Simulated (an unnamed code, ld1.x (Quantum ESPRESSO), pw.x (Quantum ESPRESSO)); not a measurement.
lithium: does the RRKJ potential hold in the solid?

lithium, norm-conserving RRKJ (Kleinman–Bylander form), made with ld1.x (Quantum ESPRESSO) 7.5 (PBE, scalar-relativistic). Core [He], reference 2s1 2p0. Waves: 2p (bound, empty): rc 4.20 bohr; 2s (bound): rc 1.90 bohr. Local part: the s channel. Core correction: none. rho0 = 0.005.

Crystal test: sc Li in pw.x 7.5, no spin, 12³ k-points, Fermi–Dirac smearing 0.01 Ry, cutoffs 35/140 Ry. The reference is all-electron LAPW (unnamed code) with the same functional, mesh and smearing; V0 and B0 come from Birch–Murnaghan fits to the pressures at five volumes. Errors are pseudo minus all-electron; Δ is the rms difference of the E(V) curves that follow from these fits, minima aligned, over ±6 % about the mean V0. Mesh and smearing are coarse, so the numbers serve the comparison and aren't converged zero-temperature values; the lattice is a test structure that the element need not adopt.

| V (Å³/atom) | P all-electron (GPa) | P pseudo (GPa) |
| --- | --- | --- |
| 19.559 | 0.60 | -0.49 |
| 20.073 | 0.25 | -0.74 |
| 20.588 | -0.06 | -0.96 |
| 21.103 | -0.34 | -1.16 |
| 21.617 | -0.60 | -1.34 |

All-electron: a0 = 2.736 Å (V0 = 20.48 Å³/atom), B0 = 12.1 GPa.

Pseudopotential: mean pressure error (GPa): -0.91. The pressure does not cross zero within the volumes sampled, so no fit is given. The largest radius (4.20 bohr) exceeds half the bond length (2.59 bohr), so the spheres overlap, which is one possible source of error among others. This is a poor potential for the solid.

Task: At the middle volume, how do free energy and pressure move when the wave cutoff is lowered (ecutrho kept at four times it)?

Result:

```json
{"cutoff (Ry)": "16", "shift of F (meV/atom)": "+1.8", "shift of P (GPa)": "-0.03"}
{"cutoff (Ry)": "21", "shift of F (meV/atom)": "+0.4", "shift of P (GPa)": "+0.00"}
{"cutoff (Ry)": "28", "shift of F (meV/atom)": "+0.3", "shift of P (GPa)": "+0.01"}
```

The run at the middle volume (84 k-points, 6 iterations) took about 1.2 s on one core of a shared host (Neoverse-V2, 96 threads, 742 GiB, load 47).
